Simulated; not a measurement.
Computed with DFT PBE, scalar-relativistic, plane waves, PAW. All cells share a 420 eV cutoff and Γ-centred k meshes spaced at most about 0.3 Å⁻¹ (about 0.25 or finer for metals, 2π included). No spin polarisation.

All energies are static (0 K, no zero-point motion).

Problem. Order these relaxed structures of GaSbTe₂S by energy, lowest first, with the energy over the lowest of them.
A. Space group P4mm (No. 99), tetragonal, a = 4.675 Å, c = 7.767 Å. Ga is surrounded by 4 Te at 3.35 Å and 4 S at 3.40 Å; Sb is surrounded by 1 S at 2.36 Å and 4 Te at 3.20 Å; around Te lie 2 Sb at 3.20 Å, 4 Te at 3.31 Å and 2 Ga at 3.35 Å; around S lie 1 Sb at 2.36 Å and 4 Ga at 3.40 Å.
B. Space group P3m1 (No. 156), trigonal, a = 3.934 Å, c = 10.876 Å. Ga has 3 S at 2.51 Å and 3 Te at 3.36 Å; Sb has 6 Te at 2.97–3.03 Å; Te on its first site has 3 Sb at 3.03 Å, 3 Ga at 3.36 Å, 1 S at 3.54 Å and 6 Te at 3.93 Å; S is surrounded by 3 Ga at 2.51 Å and 1 Te at 3.54 Å; 1 more site not described.
C. Space group Pmmm (No. 47), orthorhombic, a = 3.393 Å, b = 4.196 Å, c = 11.510 Å. Ga is surrounded by 2 Te at 2.67 Å; Sb is surrounded by 4 S at 2.70 Å, 2 Te at 3.08 Å and 2 Sb at 3.39 Å; Te has 1 Ga at 2.67 Å, 1 Sb at 3.08 Å and 2 Te at 3.39 Å; around S lie 4 Sb at 2.70 Å.
D. Space group P4/mmm (No. 123), tetragonal, a = 5.392 Å, c = 4.925 Å. Around Ga lie 2 S at 2.46 Å, 8 Te at 3.65 Å and 4 Sb at 3.81 Å; around Sb lie 8 Te at 3.65 Å and 4 Ga at 3.81 Å; Te is surrounded by 2 S at 2.70 Å, 4 Ga at 3.65 Å and 4 Sb at 3.65 Å; S is surrounded by 2 Ga at 2.46 Å and 4 Te at 2.70 Å.

Solution. B (0 meV/atom), A (243 meV/atom), C (277 meV/atom), D (455 meV/atom). All come from invented guesses. Shaken at random and relaxed again, C falls into a cell with space group Pm (No. 6), 285 meV/atom lower and the lowest form computed, so it is a saddle point or a shallow minimum.

Weakly bound directions are ill-defined at this level, which has no dispersion term (P3m1, P4mm), and this can change margins and order among such cells. These runs have no spin–orbit coupling, which can matter for Sb and Te. Cells without such a test can be saddle points. Some types were kept out of the candidates beforehand, so the set may lack a known form.
